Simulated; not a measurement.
Input

```yaml
crystal:
  lattice:
    - [2.5813361944, 0.0, 0.0]
    - [0.0, 2.5813361944, 0.0]
    - [0.0, 0.0, 2.5813361944]
  atoms:
    - { symbol: Ir, position: [0.0, 0.0, 0.0] }
hamiltonian:
  xc: revpbe
  pseudopotentials:
    kind: paw
    paw:
      Ir: "pseudopotentials/Ir.paw"
basis:
  ecutwfc: 420
  fft_grid_basis: typed
kpoints:
  mp_grid: { grid: [20, 20, 20], shift: [0, 0, 0] }
magnetization:
  spin_polarized: false
scf:
  occupations: { method: fermi_dirac, width: 0.1 }
```

and its output:

```
Engine: dft, aarch64-unknown-linux-gnu
Pseudopotentials: kind: paw
Pseudopotential: Ir, paw, valence charge 17, recommended cutoff 420 eV (normal) 
Functional definition: revPBE
  parameter kappa = 1.245
  parameter beta = 0.06672455060314922
  exchange = pbe_x(kappa = kappa, mu = beta*pi^2/3)
  correlation = pbe_c(beta = beta)
Crystal: 1 atoms, lattice volume = 17.200 Å³
Basis set: ecut = 420 eV, 341 PW (Γ)
Bands: 13, of which v1, the nominal top of the filled ones, is band 9 counted from 1 (8 counted from 0)
Symmetry: 48 space group operations
Space group: Pm-3m (ITA 221), of the structure as read, at distance tolerance 2.6e-5 Å
k-points: 286 of 8000
Non-local potential: Ir, projectors of the file, l = 0: 3, l = 1: 2, l = 2: 2, l = 3: 1
PAW form: soft (Blöchl's): semilocal exchange-correlation on the pseudo side does not see the compensation charge
PAW frozen core: Ir, regenerated for the run's functional, and the local potential with it (the file was generated under x = pbe(κ = 0.804, μ = 0.2195149727645171), c = pbe(β = 0.06672455060314922))
PAW one-centre angular grid: Ir, 590 points (default); XC on 64 Gauss nodes
Initial density: superposition of atomic densities (neutral atoms: chi_scale 0, normalization atom), corrected by the library's trained network
Initial wavefunctions: pseudopotential atomic-orbital guess
Functional: x = revpbe(κ = 1.245, μ = 0.2195149727645171), c = pbe(β = 0.06672455060314922)
SCF iter   1: F=—  HF=-11943.923898 eV  |F-HF|=—  |Δ(HF+E_count)|=         —  Δρ=2.04e-3  dr2=2.34e-4  ethr=1.77e-3  ⟨swp⟩=4.9  Hψ=19252  notcnv=0
SCF iter   2: F=—  HF=-11943.924758 eV  |F-HF|=—  |Δ(HF+E_count)|=   8.60e-4  Δρ=1.23e-3  dr2=1.03e-4  ethr=1.38e-6  ⟨swp⟩=2.6  Hψ=8125  notcnv=0
SCF iter   3: F=—  HF=-11943.925174 eV  |F-HF|=—  |Δ(HF+E_count)|=   4.16e-4  Δρ=1.37e-4  dr2=1.28e-6  ethr=6.07e-7  ⟨swp⟩=2.0  Hψ=4863  notcnv=0
SCF iter   4: F=—  HF=-11943.925175 eV  |F-HF|=—  |Δ(HF+E_count)|=   8.99e-7  Δρ=3.63e-5  dr2=8.39e-8  ethr=7.53e-9  ⟨swp⟩=2.2  Hψ=5468  notcnv=0
iter 5 did not close the SCF: its close was put off for the readings that it lacked (scf_convergence_deferred on its scf_iter line)
SCF iter   5: F=-11943.925175 eV  HF=-11943.925175 eV  |F-HF|=6.44e-8  |Δ(HF+E_count)|=   2.04e-7  Δρ=2.12e-5  dr2=7.85e-8  ethr=4.94e-10  ⟨swp⟩=2.0  Hψ=5978  notcnv=0
SCF iter   6: F=-11943.925175 eV  HF=-11943.925175 eV  |F-HF|=1.07e-10  |Δ(HF+E_count)|=   2.67e-8  Δρ=1.54e-6  dr2=1.06e-10  ethr=4.61e-10  ⟨swp⟩=1.0  Hψ=10297  notcnv=0
SCF 1 converged in 6 iterations: F = -11943.925175 eV  dr2 = 1.06e-10
SCF converged after 6 iterations
Free energy (F): -11943.925175 eV
Harris-Foulkes:  -11943.925175 eV  (|F-HF|=1.07e-10)
Internal energy: -11943.875007 eV  (E = F + TS)
E sigma→0 (E₀):  -11943.900091 eV
Entropy (-TS):   -0.050168 eV (-50.168 meV/atom)
Fermi energy:    20.008460 eV
--- Per-component energies (eV) ---
  E_band       = -166.483997
  E_kinetic    = 621.282027
  E_local      = -1372.219546  (includes V_loc(G=0)·N_el)
  E_nonlocal   = 73.807957
  E_hartree    = 520.287588
  E_xc         = -266.685911
  E_vxc        = -298.022876  (∫ρ·V_xc dr)
  E_paw        = -9233.251415  (= ΣΔE_a)
  E_vpaw       = -231.906691  (= ΣTr[D̂ρ^β])
  E_aug_tail   = 0.000073  (compensation charges beyond the density's cutoff)
  E_ewald      = -2287.072586
  E_core_change = -0.023195  (= ΣΔE_core)
  E_smearing   = -0.050168  (= −TS)
  E_closure    = -0.000000  (closes the sum)
  Σ components = -11943.925175   (vs F -11943.925175, Δ=0.00e0)
```

Time and hardware: the run behind this needed 1.5 s (wall time) on 2 threads of Arm Neoverse V2. The host was shared, and the program was a development build.
